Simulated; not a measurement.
## Gaps and volumes of ordered (Zn,Cd)Te (zincblende)

Small ordered supercells, each relaxed with r2SCAN in a plane-wave code; x is the share of Cd. They stand for particular orderings, not for the random alloy. Simulated, non-magnetic, generated structures, which need not be known phases.

Zn3CdTe4 (P-43m, 8 atoms):
```
CELL_PARAMETERS angstrom
6.22598 0.00000 0.00000
0.00000 6.22598 0.00000
0.00000 0.00000 6.22598
ATOMIC_POSITIONS crystal
Zn 0.50000 0.00000 0.00000
Te 0.75964 0.24036 0.24036
Zn 0.00000 0.50000 0.00000
Te 0.24036 0.75964 0.24036
Zn 0.00000 0.00000 0.50000
Te 0.24036 0.24036 0.75964
Cd 0.50000 0.50000 0.50000
Te 0.75964 0.75964 0.75964
```

ZnCdTe2 (R3m, 4 atoms):
```
CELL_PARAMETERS angstrom
2.23565 1.29075 7.35675
-2.23565 1.29075 7.35675
0.00000 -2.58151 7.35675
ATOMIC_POSITIONS crystal
Zn 0.00048 0.00048 0.00048
Cd 0.49844 0.49844 0.49844
Te 0.37043 0.37043 0.37043
Te 0.88065 0.88065 0.88065
```

ZnCdTe2 (P-4m2, 4 atoms):
```
CELL_PARAMETERS angstrom
4.46400 0.00000 0.00000
0.00000 4.46400 0.00000
0.00000 0.00000 6.38205
ATOMIC_POSITIONS crystal
Zn 0.00000 0.00000 0.00000
Te 0.00000 0.50000 0.22976
Cd 0.50000 0.50000 0.50000
Te 0.50000 0.00000 0.77024
```

ZnCdTe2 (I-42d, 8 atoms):
```
CELL_PARAMETERS angstrom
-3.17663 3.17663 6.28653
3.17663 -3.17663 6.28653
3.17663 3.17663 -6.28653
ATOMIC_POSITIONS crystal
Zn 0.00000 0.00000 0.00000
Te 0.37500 0.35062 0.47562
Zn 0.75000 0.25000 0.50000
Te 0.10062 0.62500 0.97562
Cd 0.50000 0.50000 0.00000
Te 0.87500 0.89938 0.52438
Cd 0.25000 0.75000 0.50000
Te 0.64938 0.12500 0.02438
```

d is direct, i indirect.

| cell | x | volume (Å³/atom) | gap, PBE (eV) | gap, r2SCAN (eV) | gap, HSE06 (eV) |
| --- | --- | --- | --- | --- | --- |
| Zn3CdTe4 (P-43m, 8 atoms) | 0.250 | 30.17 | 1.00 d (Γ) | 1.54 d (Γ) | – |
| ZnCdTe2 (R3m, 4 atoms) | 0.500 | 31.84 | 0.71 d (Γ) | 1.22 d (Γ) | 1.64 d (Γ) |
| ZnCdTe2 (P-4m2, 4 atoms) | 0.500 | 31.79 | 0.83 d (Γ) | 1.35 d (Γ) | 1.76 d (Γ) |
| ZnCdTe2 (I-42d, 8 atoms) | 0.500 | 31.72 | 0.89 d (Γ) | 1.42 d (Γ) | 1.81 d (Γ) |

**Question.** Which of the orderings at x = 0.500 has the lowest r2SCAN energy?

**Answer.** ZnCdTe2 (I-42d, 8 atoms); above it ZnCdTe2 (P-4m2, 4 atoms) by 9, ZnCdTe2 (R3m, 4 atoms) by 18 meV an atom.

No spin-orbit coupling is included; it can move band edges with weight on the heavy atoms by tenths of an eV.

The meshes of the hybrids are coarse, so their gaps aren't converged to the digits shown.

Wall times with 4 to 8 atoms in the input: PBE band structure (4 runs), 17 to 48 s each on 2 threads; r2SCAN single point (4 runs), 14 to 44 s each on 2 threads; PBE relaxation (4 runs), 27 to 93 s each on 2 threads; r2SCAN relaxation (4 runs), 45 s to 2.5 min each on 2 threads; HSE06 single point (3 runs), 2.2 to 7 min each on 2 threads, plus one NVIDIA H100 GPU for one of the runs. They ran on 2 threads of AMD EPYC 7R13 (Zen 3) or Arm Neoverse V2 (where recorded), plus one NVIDIA H100 GPU for one of the runs. The times give a sense of scale, and aren't a controlled comparison. Some hosts were shared, so the times are rough. The program was a development build.
